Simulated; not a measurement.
## Nb started on an In site next to Nb started on an In site in bixbyite In2O3, 80 atoms, charge 0 (first site at 0.534, 0.500, 0.250 in fractions of the cell)

All numbers come from an electronic-structure code (PAW, plane waves, no spin–orbit coupling) at the single k point (¼, ¼, ¼) without its symmetry partners. The atoms were relaxed with PBEsol in a fixed cell; other functionals are single points on those atoms unless said otherwise. The valence top and gap of the host come from its small cell on a dense mesh, with the band extrema sought between the mesh points, lined up by the mean potential, PBEsol gap 1.04 eV, r²SCAN gap 1.65 eV.

Relaxed structure:

```cif
data_structure
_symmetry_space_group_name_H-M 'P 1'
_symmetry_Int_Tables_number 1
_cell_length_a 10.1614
_cell_length_b 10.1614
_cell_length_c 10.1614
_cell_angle_alpha 90.000
_cell_angle_beta 90.000
_cell_angle_gamma 90.000
_cell_volume 1049.22
loop_
_atom_site_label
_atom_site_type_symbol
_atom_site_fract_x
_atom_site_fract_y
_atom_site_fract_z
_atom_site_occupancy
In1 In 0.24952 0.24780 0.25174 1
In2 In 0.46899 0.00004 0.25146 1
In3 In 0.03376 0.00007 0.75219 1
In4 In 0.24879 0.46824 0.99697 1
In5 In 0.74841 0.03427 0.00019 1
In6 In 0.99987 0.24768 0.46778 1
In7 In 0.00111 0.75197 0.03282 1
In8 In 0.03448 0.50018 0.24889 1
In9 In 0.25029 0.03124 0.50104 1
In10 In 0.49638 0.24516 0.02810 1
In11 In 0.75352 0.53164 0.99717 1
In12 In 0.25094 0.96605 0.99954 1
In13 In 0.49779 0.24774 0.53524 1
In14 In 0.53301 0.99781 0.74953 1
In15 In 0.96592 0.00220 0.24901 1
In16 In 0.75391 0.47054 0.50472 1
In17 In 0.24876 0.53144 0.50097 1
In18 In 0.00274 0.75260 0.53347 1
In19 In 0.00067 0.25153 0.96726 1
In20 In 0.25156 0.75057 0.24846 1
In21 In 0.50255 0.74978 0.46722 1
In22 In 0.24858 0.24920 0.75025 1
In23 In 0.46749 0.50004 0.74849 1
In24 In 0.75185 0.75277 0.75160 1
In25 In 0.25061 0.75018 0.74873 1
In26 In 0.75394 0.74965 0.25252 1
In27 In 0.75138 0.24861 0.74889 1
In28 In 0.96815 0.50159 0.74990 1
In29 In 0.75083 0.96901 0.49899 1
In30 In 0.49867 0.74793 0.96608 1
O1 O 0.39011 0.15298 0.38280 1
O2 O 0.60005 0.34859 0.36659 1
O3 O 0.10893 0.15296 0.61928 1
O4 O 0.39338 0.39419 0.16254 1
O5 O 0.39481 0.59861 0.33608 1
O6 O 0.62249 0.12018 0.16317 1
O7 O 0.15100 0.38163 0.38901 1
O8 O 0.34539 0.38050 0.60970 1
O9 O 0.15509 0.61817 0.10975 1
O10 O 0.11606 0.34566 0.11789 1
O11 O 0.11626 0.10888 0.34733 1
O12 O 0.34768 0.11767 0.11228 1
O13 O 0.59962 0.63554 0.13059 1
O14 O 0.39460 0.84492 0.11883 1
O15 O 0.84492 0.88565 0.11087 1
O16 O 0.65104 0.37893 0.10859 1
O17 O 0.88232 0.11002 0.85117 1
O18 O 0.65416 0.11904 0.60863 1
O19 O 0.83541 0.12772 0.38222 1
O20 O 0.38127 0.10882 0.65552 1
O21 O 0.89041 0.34711 0.61637 1
O22 O 0.88231 0.17108 0.12633 1
O23 O 0.87462 0.38692 0.34071 1
O24 O 0.88014 0.61037 0.15411 1
O25 O 0.11070 0.84564 0.88143 1
O26 O 0.11882 0.61003 0.65331 1
O27 O 0.11737 0.39027 0.84546 1
O28 O 0.11525 0.65406 0.38118 1
O29 O 0.62005 0.88637 0.34380 1
O30 O 0.11886 0.89131 0.15401 1
O31 O 0.34801 0.87808 0.38986 1
O32 O 0.15530 0.88173 0.61049 1
O33 O 0.34626 0.61784 0.88771 1
O34 O 0.38851 0.34760 0.88326 1
O35 O 0.61070 0.15204 0.88111 1
O36 O 0.15440 0.11916 0.89307 1
O37 O 0.89120 0.65472 0.88231 1
O38 O 0.88200 0.89365 0.65384 1
O39 O 0.65297 0.87976 0.89398 1
O40 O 0.61172 0.84579 0.61788 1
O41 O 0.39036 0.65204 0.61314 1
O42 O 0.89211 0.84922 0.38250 1
O43 O 0.61890 0.60902 0.84992 1
O44 O 0.61829 0.38988 0.64758 1
O45 O 0.38188 0.88922 0.84596 1
O46 O 0.84741 0.62220 0.60974 1
O47 O 0.65264 0.60933 0.38630 1
O48 O 0.84560 0.38094 0.88851 1
Nb1 Nb 0.53592 0.49490 0.24848 1
Nb2 Nb 0.74744 0.25978 0.24749 1
```

Chemical potentials μ are those of reference phases of the elements at zero temperature by the same functional (the usual solids, diamond for C, grey Sn, and the molecules H2, N2, O2, F2, Cl2, Br2 and S8).

```tsv
functional	E(defect) − E(host) − Σ nμ + q·E_VBM (eV)	monopole (eV)	alignment (eV)	formation energy at E_F = VBM (eV)	moment (μB)	wall time, shared host
PBEsol	-3.29	0.00	0.00	-3.29	2.0	21 s on NVIDIA GB200 (relaxation)
```

Estimate the formation energy and moment that r²SCAN gives on these atoms.

-2.77 eV at E_F = VBM, moment 2.0 μB.

r²SCAN one-electron levels near the gap (the ten most localised at most), from the host's valence top:

```csv
level (eV),spin,filling,atoms sharing it,element of the atom with most weight
-0.23,up,1.00,31.0,spread
-0.22,down,1.00,31.1,spread
-0.18,up,1.00,26.9,spread
-0.18,down,1.00,27.6,spread
-0.15,up,1.00,29.5,spread
-0.14,down,1.00,30.1,spread
-0.13,up,1.00,33.2,spread
-0.12,down,1.00,33.1,spread
-0.11,up,1.00,33.2,spread
-0.10,down,1.00,34.4,spread
```

All elements are taken at their own reference at once; growth conditions shift these energies, within the limits that competing phases set.

One k point and a cell of this size can leave errors of several tenths of an eV in such numbers.
